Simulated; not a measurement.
A plane-wave DFT run (scalar-relativistic PAW potentials unless the input names others): input and command.

```yaml
crystal:
  lattice:
    - [0.0, 4.0700510709, 4.0700510709]
    - [4.0700510709, 0.0, 4.0700510709]
    - [4.0700510709, 4.0700510709, 0.0]
  atoms:
    - { symbol: Ca, position: [0.5, 0.5, 0.5] }
    - { symbol: Ca, position: [0.25, 0.25, 0.25] }
    - { symbol: Ca, position: [0.75, 0.75, 0.75] }
    - { symbol: Pd, position: [0.0, 0.0, 0.0] }
basis:
  ecutwfc: 420
kpoints:
  mp_grid: { grid: [10, 10, 10] }
hamiltonian:
  xc: pbe
scf:
  occupations: { method: fixed }
  max_iter: 75
output:
  forces: true
  eigenvalues: true
  stress: true
relax:
  adjacent_minimum: "off"
  f_tol: 0.01
  max_steps: 80
  cell: { stress_tol: 0.05 }
```

```bash
dft run input.yaml --threads 1 --pin off --max-ram 2560MiB --backend cpu --events-out ev --progress --plain --runs-dir out
```

Abridged log:
```
Basis set: ecut = 420 eV, 2685 PW (Γ), exchange–correlation on 80×80×80 points (8 copies of the dense FFT grid, shifted against one another)
Bands: 29, of which v1, the nominal top of the filled ones, is band 24 counted from 1 (23 counted from 0)
Symmetry: 48 space group operations
k-points: 47 of 1000
SCF iter   1: F=—  HF=-12423.485513 eV  |F-HF|=—  |Δ(HF+E_count)|=         —  Δρ=3.79e-3  dr2=3.46e-2  ethr=1.77e-3  ⟨swp⟩=4.4  Hψ=5094  notcnv=0  defer=105
SCF iter   2: F=—  HF=-12423.481458 eV  |F-HF|=—  |Δ(HF+E_count)|=   4.05e-3  Δρ=2.47e-3  dr2=1.07e-2  ethr=7.21e-5  ⟨swp⟩=2.5  Hψ=2212  notcnv=0  defer=138
SCF iter   3: F=—  HF=-12423.480231 eV  |F-HF|=—  |Δ(HF+E_count)|=   1.23e-3  Δρ=1.17e-3  dr2=3.63e-3  ethr=2.23e-5  ⟨swp⟩=2.2  Hψ=1752  notcnv=0  defer=136
SCF iter   4: F=—  HF=-12423.479494 eV  |F-HF|=—  |Δ(HF+E_count)|=   7.37e-4  Δρ=4.21e-4  dr2=6.36e-4  ethr=7.57e-6  ⟨swp⟩=3.0  Hψ=1860  notcnv=0  defer=142
SCF iter   5: F=—  HF=-12423.479360 eV  |F-HF|=—  |Δ(HF+E_count)|=   1.34e-4  Δρ=1.62e-4  dr2=9.33e-5  ethr=1.33e-6  ⟨swp⟩=2.5  Hψ=1824  notcnv=0  defer=137
SCF iter   6: F=—  HF=-12423.479353 eV  |F-HF|=—  |Δ(HF+E_count)|=   7.56e-6  Δρ=2.24e-5  dr2=1.42e-6  ethr=1.94e-7  ⟨swp⟩=2.1  Hψ=1754  notcnv=0  defer=137
SCF iter   7: F=—  HF=-12423.479353 eV  |F-HF|=—  |Δ(HF+E_count)|=   1.52e-7  Δρ=7.64e-6  dr2=2.05e-7  ethr=2.97e-9  ⟨swp⟩=2.4  Hψ=1719  notcnv=0  defer=137
SCF iter   8: F=-12423.479353 eV  HF=-12423.479353 eV  |F-HF|=1.89e-10  |Δ(HF+E_count)|=   4.58e-8  Δρ=9.46e-7  dr2=1.37e-9  ethr=2.08e-10  ⟨swp⟩=11.7  Hψ=7404  notcnv=0
SCF 1 converged in 8 iterations: F = -12423.479353 eV  dr2 = 1.37e-9
relax step   1: F+E_penalty+E_count = -12423.47935255 eV  Δ(F+E_penalty+E_count) = +0.000e0 eV  max|allowed force component| = 2.891e-17 eV/Å  Δτ_max = 0.0000 Å  P = -3.501 GPa  Ω = 134.843 Å³  (8 SCF iters, dr2 threshold 1.00e-7 eV, accepted)
Crystal: 4 atoms, lattice volume = 122.485 Å³
Basis set: ecut = 420 eV, 2421 PW (Γ), exchange–correlation on 80×80×80 points (8 copies of the dense FFT grid, shifted against one another)
Initial density: handed on by an earlier stage of this run
Initial wavefunctions: those handed on with the density
   ...
SCF iter   5: F=—  HF=-12423.739459 eV  |F-HF|=—  |Δ(HF+E_count)|=   7.59e-7  Δρ=4.80e-6  dr2=2.85e-8  ethr=7.61e-10  ⟨swp⟩=2.0  Hψ=1694  notcnv=0  defer=47
SCF iter   6: F=-12423.739459 eV  HF=-12423.739459 eV  |F-HF|=1.79e-9  |Δ(HF+E_count)|=   3.39e-8  Δρ=1.50e-6  dr2=3.36e-9  ethr=1.00e-12  ⟨swp⟩=5.9  Hψ=10226  notcnv=0
SCF 5 converged in 6 iterations: F = -12423.739459 eV  dr2 = 3.36e-9
relax step   5: F+E_penalty+E_count = -12423.73945876 eV  Δ(F+E_penalty+E_count) = -1.200e-4 eV  max|allowed force component| = 4.973e-17 eV/Å  Δτ_max = 0.0000 Å  P = -0.002 GPa  Ω = 114.022 Å³  energy of the carried Pulay correction = +1.699e-3 eV  (6 SCF iters, dr2 threshold 1.92e-8 eV, accepted)
Initial wavefunctions: pseudopotential atomic-orbital guess (no wavefunctions were taken with the density)
SCF iter   1: F=—  HF=-12423.737446 eV  |F-HF|=—  |Δ(HF+E_count)|=         —  Δρ=2.34e-4  dr2=9.32e-6  ethr=1.43e-6  ⟨swp⟩=2.2  Hψ=8000  notcnv=0  defer=135
SCF iter   2: F=—  HF=-12423.737449 eV  |F-HF|=—  |Δ(HF+E_count)|=   2.82e-6  Δρ=1.22e-4  dr2=5.03e-6  ethr=1.94e-8  ⟨swp⟩=2.0  Hψ=2427  notcnv=0  defer=109
SCF iter   3: F=—  HF=-12423.737453 eV  |F-HF|=—  |Δ(HF+E_count)|=   3.86e-6  Δρ=5.49e-5  dr2=2.86e-6  ethr=1.05e-8  ⟨swp⟩=2.0  Hψ=1676  notcnv=0  defer=63
SCF iter   4: F=—  HF=-12423.737452 eV  |F-HF|=—  |Δ(HF+E_count)|=   1.34e-6  Δρ=7.50e-6  dr2=3.70e-8  ethr=5.95e-9  ⟨swp⟩=2.0  Hψ=1566  notcnv=0  defer=51
SCF iter   5: F=—  HF=-12423.737452 eV  |F-HF|=—  |Δ(HF+E_count)|=   8.49e-9  Δρ=9.06e-7  dr2=5.19e-10  ethr=7.72e-11  ⟨swp⟩=2.0  Hψ=2406  notcnv=0  defer=51
SCF iter   6: F=-12423.737452 eV  HF=-12423.737452 eV  |F-HF|=3.64e-12  |Δ(HF+E_count)|=  1.46e-11  Δρ=9.91e-8  dr2=1.12e-11  ethr=1.00e-12  ⟨swp⟩=9.5  Hψ=8956  notcnv=0
SCF 6 converged in 6 iterations: F = -12423.737452 eV  dr2 = 1.12e-11
SCF converged after 6 iterations
Free energy (F): -12423.737452 eV
Harris-Foulkes:  -12423.737452 eV  (|F-HF|=3.64e-12)
Internal energy: -12423.737452 eV  (E = F + TS)
E sigma→0 (E₀):  -12423.737452 eV
Fermi energy:    9.002727 eV
--- Forces (eV/Å), atoms counted from 1 ---
  atom   1  Ca     0.00000000     0.00000000     0.00000000
  atom   2  Ca     0.00000000     0.00000000     0.00000000
  atom   3  Ca     0.00000000     0.00000000     0.00000000
  atom   4  Pd     0.00000000     0.00000000     0.00000000
--- Stress (GPa, compression-positive) ---
       -0.001555       0.000000       0.000000
        0.000000      -0.001555       0.000000
        0.000000       0.000000      -0.001555
  P = ⅓ Tr σ = -0.0016 GPa (-0.016 kbar)
--- Relaxed structure (5 steps of the walk, 5 accepted, 1 SCFs on fresh bases) ---
  F+E_penalty+E_count = -12423.73745175 eV   max|allowed force component| = 4.048e-17 eV/Å   (the final SCF, on the basis selected at the relaxed cell)
  cell:  # Å, volume = 114.0220 Å³
    - [0.0, 3.84874889, 3.84874889]
    - [3.84874889, 0.0, 3.84874889]
    - [3.84874889, 3.84874889, 0.0]
  atoms:
    - { symbol: Ca, position: [0.5, 0.5, 0.5] }
    - { symbol: Ca, position: [0.25, 0.25, 0.25] }
    - { symbol: Ca, position: [0.75, 0.75, 0.75] }
    - { symbol: Pd, position: [0.0, 0.0, 0.0] }
```

**Question.** Find the fault.

**Answer.** The fault is fixed occupations on a metal: they fill the same number of bands at every k-point, while the true filling differs from point to point (scf.occupations: {"method": "gaussian", "width": 0.1} → {"method": "fixed"}, the first being the value of the sound run). Setting it back cures it. The log, from which this was withheld above, says: «WARN: a fill by count may have filled part of one level: at k-index 4 the highest filled band, 8.539958 eV, and the lowest empty band, 8.539958 eV, stand 0.000e0 eV apart, within the solve's uncertainty, 6.325e-6 eV. If they are one level, whatever splits it, however little, can move the result. A smearing (`scf.occupations.method` with a `width`) well over the split that the run's distortions make …» The run converged all the same, with an energy at zero smearing 37.86 meV/atom above the reference's, a relaxed volume of 28.51 Å³/atom, pressure 0.00 GPa, largest force 0.000 eV/Å, no gap on the mesh, so convergence alone doesn't show that an input is right. A reference run from the same start on usual settings converged, and the end of its own relaxation has a relaxed volume of 29.05 Å³/atom, pressure -0.01 GPa, largest force 0.000 eV/Å, no gap on the mesh.

Time: 48 s on 1 thread of Arm Neoverse V2 (shared host), peak memory 0.44 GiB.